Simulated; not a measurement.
The cell below belongs to a search over invented structures; it isn't taken from experiment.

Input and command of a plane-wave DFT calculation:

```yaml
crystal:
  lattice:
    - [2.394836963, -4.1534560153, -0.0013792982]
    - [-7.116326666, -4.1140898358, -0.1404369645]
    - [-0.1293343276, 2.6915971575, -8.1523198189]
  atoms:
    - { symbol: Ba, position: [0.8744662011, 0.6330540393, 0.7559369091] }
    - { symbol: Ba, position: [0.3715960172, 0.1271731061, 0.742259021] }
    - { symbol: Ba, position: [0.6254159024, 0.8751665332, 0.2592630291] }
    - { symbol: Ba, position: [0.1358022366, 0.3711776541, 0.2515180241] }
    - { symbol: Te, position: [0.4851677379, 0.5003218641, -0.011897594] }
    - { symbol: Te, position: [0.0075519047, -0.0068931968, 0.0029206108] }
basis:
  ecutwfc: 420
kpoints:
  mp_grid: { grid: [6, 4, 6] }
hamiltonian:
  xc: pbe
scf:
  occupations: { method: gaussian, width: 0.2 }
  lower_state_search: "off"
output:
  forces: true
  stress: true
  eigenvalues: true
relax:
  adjacent_minimum: "off"
  f_tol: 0.025
  max_steps: 60
  cell: { stress_tol: 0.25 }
```

```bash
dft run input.yaml --threads 1 --pin off --max-ram 2560MiB --backend cpu --events-out ev --progress --plain --runs-dir out
```

Processor: Intel(R) Xeon(R) 6975P-C (Granite Rapids), 1 thread, on a host shared with other jobs.

Problem. Estimate time, memory and problem size.

Solution. About 6.4 min, peak memory 1.1 GiB. It solves 44 bands at 76 k points (after reduction by symmetry) with about 6371 plane waves (on the last cell), in 33 SCF iterations over 5 ionic steps.
